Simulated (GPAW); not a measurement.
Write an ASE script for GPAW 26.7.0 that does the following.

| Property | Result |
| --- | --- |
| Task | single point |
| Functional | PBEsol |
| Potentials or basis | PAW data sets generated in the run's folder for this functional |
| Cutoff | 800 eV |
| Basis | pw |
| k mesh | 7 × 7 × 3 |
| Occupations | gaussian, width 0.05 eV |
| Spin | collinear spin, antiferromagnetic start |
| Starting moments | [1.0, -1.0, 0.0, 0.0] μB |
| Maxiter | 150 |

The structure of TiO lies in POSCAR:

```
TiO
1.0
    3.0094341500      0.0000000000      0.0000000000
   -1.5047170800      2.6062464300      0.0000000000
    0.0000000000      0.0000000000      5.8741172600
Ti O
2 2
Direct
    0.0000000000      0.0000000000      0.0000000000
    0.0000000000      0.0000000000      0.5000000000
    0.6666666667      0.3333333333      0.2500000000
    0.6666666667      0.3333333333      0.7500000000
```

The cell comes from a database or a generator and needn't be the stable form of this composition.

The cell isn't the ideal one: the cell as VASP's run set it.

These files were run (other wordings do the same):

run.py

```python
from ase.dft.bandgap import bandgap
from ase.io import read, write
from ase.units import Bohr, GPa
from gpaw import GPAW, PW, setup_paths
from gpaw.elf import elf_from_dft_calculation

setup_paths.insert(0, '.')

atoms = read('POSCAR')
atoms.set_initial_magnetic_moments([1.0, -1.0, 0.0, 0.0])

calc = GPAW(mode=PW(800),
            xc='PBEsol',
            kpts={'size': (7, 7, 3), 'gamma': True},
            occupations={'name': 'methfessel-paxton', 'order': 0, 'width': 0.05},
            nbands=34,
            convergence={'density': 1e-05, 'energy': 1e-05},
            maxiter=150,
            txt='gpaw.txt')
atoms.calc = calc
energy = atoms.get_potential_energy()
forces = atoms.get_forces()
stress = atoms.get_stress()
calc.write('gs.gpw')
write('result.traj', atoms)
print(f'Energy: {energy:.6f} eV')
print('Forces (eV/A):')
print(forces.round(4))
print('Stress (GPa):', (stress / GPa).round(3))
print('Moments:', calc.get_magnetic_moments().round(3))
print('Fermi level:', round(calc.get_fermi_level(), 4), 'eV')
print(f'Gap: {bandgap(calc)[0]:.4f} eV, direct: {bandgap(calc, direct=True)[0]:.4f} eV')

# fields on the real-space grid
write('density.cube', atoms, data=calc.get_pseudo_density() * Bohr**3)
write('potential.cube', atoms, data=calc.get_electrostatic_potential())
write('spin.cube', atoms, data=(calc.get_pseudo_density(spin=0) - calc.get_pseudo_density(spin=1)) * Bohr**3)
write('elf.cube', atoms, data=elf_from_dft_calculation(calc).data)
```

Potentials or basis: PAW data sets generated in the run's folder for this functional, pw.

Launch:

```sh
$ gpaw-setup -f PBEsol O Ti
$ OMP_NUM_THREADS=1 python run.py
```

It gave:

```
Pressure               : -32.7 GPa
Band gap on the k mesh : none (metal or under the smearing width)
Net moment             : 0.00 μB per cell
```

Caveat: the pressure on the cell as given is tens of GPa; semilocal functionals often make such compounds metallic where correlation or magnetic order opens a gap, which also shifts bond lengths.

Run time: 2.3 min on 1 thread of Intel(R) Xeon(R) Platinum 8259CL CPU @ 2.50GHz (Skylake/Cascade Lake), on a shared host, peak memory 0.32 GiB.
